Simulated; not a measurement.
A 12-atom cell of HfTi3O8 built on the anatase structure (relaxed group Cm), relaxed with r2SCAN. The symmetry is Cm (No. 8, monoclinic); a = 10.550 Å, b = 3.844 Å, c = 7.649 Å, β = 111.0° in the conventional setting, 12.06 Å³ an atom. Around Ti lie 6 O at 1.90–2.03 Å and 1 Ti at 3.04 Å; around Ti lie 6 O at 1.89–2.07 Å and 3 Ti at 3.04–3.07 Å; around O lie 3 Ti at 1.97–1.98 Å; around O lie 2 Ti at 1.92–1.95 Å and 1 Hf at 2.05 Å; around O lie 3 Ti at 1.90–2.07 Å; around O lie 3 Ti at 1.97 Å; around Ti lie 6 O at 1.92–2.04 Å and 2 Ti at 3.07 Å; around Hf lie 6 O at 2.00–2.15 Å (further sites aren't listed).

```yaml
crystal:
  lattice:
    - [5.27471, -1.92185, 0.03151]
    - [5.27471, 1.92185, 0.03151]
    - [-2.78482, 0.00000, 7.12418]
  atoms:
    - { symbol: Ti, position: [0.00617, 0.00617, 0.01089] }
    - { symbol: Ti, position: [0.24914, 0.24914, 0.37572] }
    - { symbol: O, position: [0.44994, 0.44994, 0.47514] }
    - { symbol: O, position: [0.20412, 0.20412, 0.10893] }
    - { symbol: O, position: [0.03942, 0.03942, 0.27163] }
    - { symbol: O, position: [0.79216, 0.79216, 0.39587] }
    - { symbol: Ti, position: [0.99226, 0.99226, 0.49805] }
    - { symbol: Hf, position: [0.25228, 0.25228, 0.87187] }
    - { symbol: O, position: [0.47016, 0.47016, 0.98456] }
    - { symbol: O, position: [0.19895, 0.19895, 0.58936] }
    - { symbol: O, position: [0.03859, 0.03859, 0.76506] }
    - { symbol: O, position: [0.80680, 0.80680, 0.90291] }
```

The questions ask for values computed with a plane-wave code on this geometry. Spin-unpolarised throughout. Whether this structure exists isn't addressed.

(1) What gap does PBE give, and where are the band edges?

(2) How does the gap change from PBE to r2SCAN (8×8×4)?

(3) How does the gap change from PBE to HSE06 (4×4×2)?

(4) Estimate the gap with PBE0 on 4×4×2.

(5) What are ε∞ and the Born charges with r2SCAN?

## Answers

(1) The PBE gap is indirect, 2.32 eV (V₂ to Γ), below the direct gap of 2.63 eV at Y₂–Γ (0.25 of the way from Y₂).

(2) The r2SCAN gap is indirect, 2.69 eV (V₂ to Γ), below the direct gap of 3.02 eV at Y₂–Γ (0.25 of the way from Y₂). The gap differs by +0.37 eV from PBE's.

(3) With HSE06 the valence top lies at V₂ and the conduction bottom at Γ, 3.82 eV higher; the smallest vertical gap, at Y₂–Γ (0.25 of the way from Y₂), is 4.17 eV. The gap differs by +1.50 eV from PBE's.

(4) PBE0 gives an indirect gap of 4.57 eV, from V₂ to Γ; the least direct gap is 4.91 eV at Y₂–Γ (0.25 of the way from Y₂). The gap differs by +2.25 eV from PBE's.

(5) The electronic dielectric tensor ε∞ is a tensor with principal values 5.10, 5.54, 5.58. Born charges, averaged over directions: Ti +5.70 to +6.23, O -3.02 to -2.75, Hf +5.42 e. The program notes that the ground state's band table doesn't vouch for all the bands that the response reads.

Spin-orbit coupling is left out, which matters wherever the heavy atoms make up the band edges.

Where an edge lies off the special points, it is a point of the mesh or the k point where a search put PBE's edge or least direct gap, reused for the other functionals, whose own edges may lie a little apart.

The meshes of the hybrids are coarse, so their gaps aren't converged to the digits shown.

Run times: 7 timed runs behind this (inputs of 12 atoms) took 28 s to 3.1 min of wall time each (median 83 s), on one NVIDIA H100 GPU, with 2 threads of AMD EPYC 7R13 (Zen 3). For example: PBE band structure, 28 s; r2SCAN single point, 48 s; HSE06 single point, 82 s; r2SCAN relaxation, 83 s; PBE0 single point, 1.9 min; PBE relaxation, 2.6 min. This isn't a like-for-like benchmark. The hosts were shared with other jobs. The program was a development build.
